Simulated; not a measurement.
## Hg3IrN2: competing structures

Theory: DFT PBE, scalar-relativistic, plane waves, PAW. All cells share a 420 eV cutoff and Γ-centred k meshes spaced at most about 0.3 Å⁻¹ (about 0.25 or finer for metals, 2π included). No spin polarisation.

Formation energies are uncorrected and refer to the elements' standard structures at the same level (N₂ as a molecule). The references include crystalline Hg.

These are static total energies at zero pressure. The comparison covers the computed candidates alone. Weakly bound directions are ill-defined at this level, which has no dispersion term (Cmmm), and this can change margins and order among such cells. Spin–orbit coupling, which can matter for Hg and Ir, is left out. A magnetic state wasn't ruled out in cells without spin, among them P4/mmm, P6/mmm, Cmmm, P-6m2.

Invented guesses were relaxed alike, and ends that match in structure were merged. ΔE counts from the first row. Coordination counts N atoms around Hg and Ir (those within 1.25 times the shortest such distance or 1.15 times the sum of covalent radii; a plus sign parts nearer from farther groups; the shortest distance is added where it is long for a bond; a slash parts the counts of unlike sites).

| # | reached from | type and space group | atoms | Å³/atom | coordination | ΔE (meV/atom) | gap on mesh (eV) |
| --- | --- | --- | --- | --- | --- | --- | --- |
| 1 | a relaxed cell, shaken at random and relaxed again | P4/mmm (No. 123) | 6 | 24.6 | Hg 4+4 from 3.3 Å/8 from 3.9 Å, Ir 2 | 0 | 0.00 |
| 2 | random cell | P6/mmm (No. 191) | 6 | 24.9 | Hg 4+4 from 3.5 Å, Ir 2 | 110 | 0.00 |
| 3 | random cell | Cmmm (No. 65) | 6 | 22.3 | Hg 2/2+2 from 3.4 Å, Ir 4 | 503 | 0.00 |
| 4 | Ba2Si3Au type (P-6m2) | P-6m2 (No. 187) | 6 | 22.5 | Hg 6 from 3.1 Å/6+6 from 3.8 Å, Ir 6 from 3.1 Å | 654 | 0.00 |

The lowest: Space group P4/mmm (No. 123), tetragonal, a = 5.466 Å, c = 4.934 Å. Around Hg on a site of symmetry 4/mmm lie 8 Hg at 3.68 Å and 8 N at 3.91 Å; Hg on a site of symmetry mmm is surrounded by 2 Ir at 2.73 Å, 4 N at 3.32 Å and 8 Hg at 3.68–3.86 Å; Ir is surrounded by 2 N at 1.89 Å and 4 Hg at 2.73 Å; N is surrounded by 1 N at 1.15 Å, 1 Ir at 1.89 Å, 1 Ir at 3.04 Å, 4 Hg at 3.32 Å, 1 N at 3.79 Å and 8 Hg at 3.91–4.09 Å. Its energy over the elements is +0.10 eV/atom. A positive value: parting into the elements would lower its energy. An observed structure of this formula, if there is one, may be missing.

```
Hg Ir N
1.0
     5.46591    0.00000    0.00000
     0.00000    5.46591    0.00000
     0.00000    0.00000    4.93374
Hg Ir N
3 1 2
Direct
  0.00000 0.00000 0.50000
  0.00000 0.50000 0.00000
  0.50000 0.00000 0.00000
  0.50000 0.50000 0.00000
  0.50000 0.50000 0.61620
  0.50000 0.50000 0.38381
```

The second: Space group P6/mmm (No. 191), hexagonal, a = 5.911 Å, c = 4.945 Å. Around Hg lie 4 Hg at 2.96 Å, 2 Ir at 2.96 Å and 4 N at 3.51 Å; Ir has 2 N at 1.90 Å and 6 Hg at 2.96 Å; around N lie 1 N at 1.14 Å, 1 Ir at 1.90 Å, 1 Ir at 3.04 Å and 6 Hg at 3.51 Å. Counting N atoms around Hg and Ir, the first has Hg 4+4 from 3.3 Å/8 from 3.9 Å, Ir 2 and the second has Hg 4+4 from 3.5 Å, Ir 2. The first and the second both hold N–N pairs. Cells relaxed within their symmetry can be saddle points. Some structure types and database cells were kept out of the candidates from the start, so a known form may be missing.
